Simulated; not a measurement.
# Ti started on a Zr site and a Ba vacancy, 3.62 Å apart on the ideal sites in cubic perovskite BaZrO3, 39 atoms, charge 0

Theory: DFT, PBEsol, PAW, plane waves.

Command:

```sh
dft run in.yaml --threads 7 --pin off --max-ram 13300MiB --runs-dir r --events-out ev --progress --plain
```

The input less its lattice and atoms (starting moments on atoms near the defect: 2 μB in all):

```yaml
crystal:
  symmetry: { detect: false }
kpoints:
  mp_grid: { grid: [1, 1, 1], shift: [0.25, 0.25, 0.25] }
hamiltonian:
  xc: pbesol
magnetization:
  spin_polarized: true
scf:
  occupations: { method: fermi_dirac, width: 0.01 }
relax:
  f_tol: 0.03
  max_steps: 80
  escape_saddle: false
  adjacent_minimum: "off"
output:
  forces: true
  eigenvalues: true
  populations: true
```

Start:

```xyz
39
Lattice="8.3620 0.0000 0.0000 0.0000 8.3620 0.0000 0.0000 0.0000 8.3620" Properties=species:S:1:pos:R:3 pbc="T T T"
Ba    8.3569    8.3544    4.1647
Ba    0.0171    4.1840    8.3337
Ba    8.3380    4.1689    4.1920
Ba    4.1853    8.3494    8.3603
Ba    4.1773    0.0447    4.1851
Ba    4.1430    4.1669    0.0142
Ba    4.1965    4.1636    4.1863
Ti    2.1105    2.0705    2.0926
Zr    2.0859    2.0890    6.2844
Zr    2.1171    6.2245    2.0974
Zr    2.0996    6.2537    6.2698
Zr    6.2619    2.0965    2.0685
Zr    6.2775    2.1225    6.2843
Zr    6.2556    6.2460    2.1214
Zr    6.2532    6.2596    6.2622
O     2.1240    2.0871    0.0308
O     2.0562    2.1046    4.1940
O     2.1085    6.2694    0.0175
O     2.1233    6.2816    4.1716
O     6.2743    2.0967    0.0031
O     6.2526    2.0898    4.1531
O     6.2799    6.2601    8.3350
O     6.2738    6.2826    4.1932
O     0.0096    2.1163    2.0860
O     0.0356    2.1033    6.2934
O     8.3586    6.2745    2.0915
O     8.3520    6.2789    6.2883
O     4.1920    2.0941    2.0743
O     4.1971    2.1125    6.2735
O     4.1781    6.2743    2.1184
O     4.1800    6.2953    6.2634
O     2.0893    0.0026    2.0470
O     2.0711    8.3548    6.3019
O     2.0505    4.1484    2.0865
O     2.0622    4.1780    6.3137
O     6.2716    8.3557    2.0835
O     6.2728    8.3551    6.2547
O     6.2640    4.1512    2.0649
O     6.2842    4.1754    6.2308
```

Steps:

```
 step  energy less the first (eV)  largest force component (eV/Å)
start                       0.000                           1.834
    1                      -1.243                           0.530
    2                      -1.365                           0.417
    3                      -1.458                           0.049
    4                      -1.459                           0.013
```

A structure on the way, about -1.36 eV from the start:

```
Ba Ti Zr O
1.0
     8.36196    0.00000    0.00000
     0.00000    8.36196    0.00000
     0.00000    0.00000    8.36196
Ba Ti Zr O
7 1 7 24
Cartesian
  0.0354 0.0438 4.1285
  0.0114 4.1615 0.0526
  0.0605 4.1202 4.1362
  4.1420 0.0380 0.0315
  4.1571 0.0401 4.1478
  4.1697 4.1255 0.0238
  4.1303 4.1191 4.1545
  2.0539 2.0652 2.0419
  2.0610 2.0784 6.2851
  2.0856 6.2788 2.0792
  2.0782 6.2890 6.2853
  6.2785 2.0874 2.0708
  6.2783 2.0768 6.2952
  6.2825 6.2879 2.0795
  6.2748 6.2787 6.2792
  2.1754 2.1888 0.0845
  2.1121 2.0856 4.1464
  2.2145 6.1836 0.0084
  2.1028 6.2935 4.1779
  6.1852 2.1775 0.0062
  6.2579 2.1220 4.1784
  6.1495 6.1646 8.3612
  6.2719 6.2157 4.1764
  0.0821 2.1892 2.1681
  8.3588 2.1633 6.1854
  0.0057 6.1771 2.1883
  0.0024 6.1831 6.1706
  4.1470 2.0824 2.1034
  4.1716 2.1510 6.2696
  4.1814 6.2948 2.1183
  4.1763 6.1895 6.2471
  2.1563 0.1000 2.1664
  2.2229 0.0022 6.2112
  2.1317 4.1520 2.1085
  2.0646 4.1792 6.2841
  6.2134 0.0043 2.2027
  6.1153 8.3556 6.1532
  6.2462 4.1792 2.0977
  6.3064 4.1639 6.2576
```

End:

```
Ba Ti Zr O
1.0
     8.36196    0.00000    0.00000
     0.00000    8.36196    0.00000
     0.00000    0.00000    8.36196
Ba Ti Zr O
7 1 7 24
Direct
  0.00272 0.00257 0.49336
  0.00269 0.49321 0.00269
  0.00434 0.49626 0.49655
  0.49352 0.00255 0.00275
  0.49654 0.00411 0.49643
  0.49651 0.49627 0.00429
  0.49735 0.49702 0.49735
  0.24107 0.24092 0.24105
  0.24774 0.24756 0.75003
  0.24779 0.74978 0.24779
  0.24656 0.75259 0.75277
  0.74997 0.24759 0.24777
  0.75274 0.24639 0.75277
  0.75274 0.75255 0.24655
  0.75242 0.75226 0.75245
  0.25770 0.25754 0.01407
  0.25165 0.25145 0.49732
  0.26092 0.74349 0.00103
  0.25283 0.75241 0.49925
  0.74374 0.26085 0.00102
  0.75254 0.25234 0.49923
  0.73728 0.73685 0.99965
  0.74600 0.74608 0.49882
  0.01397 0.25763 0.25771
  0.00097 0.26043 0.74381
  0.00100 0.74349 0.26105
  0.99966 0.73727 0.73696
  0.49716 0.25134 0.25178
  0.49918 0.25302 0.75272
  0.49922 0.75259 0.25264
  0.49882 0.74544 0.74616
  0.25754 0.01377 0.25775
  0.26126 0.00078 0.74395
  0.25182 0.49697 0.25180
  0.25219 0.49899 0.75269
  0.74386 0.00080 0.26089
  0.73671 0.99947 0.73739
  0.75238 0.49900 0.25281
  0.74658 0.49863 0.74605
```

The calculation finished and met its thresholds.

Time: 60 s of wall time on 7 threads of a Neoverse-V2 processor, on a host shared with other runs; peak host memory 1.8 GiB.

**Question.** How much energy did the relaxation gain, and which atom moved most?

**Answer.** 1.46 eV in 4 steps, from a start with small random displacements (the gain also holds any tilting of the ideal host); atom 27 (O) moved 0.17 Å, the median atom 0.07 Å (drift of the whole cell removed).

The moment started at 2 μB and ended at 2.0 μB; no other spin state is shown. The one k point has no symmetry partners, which can distort the end along one axis.
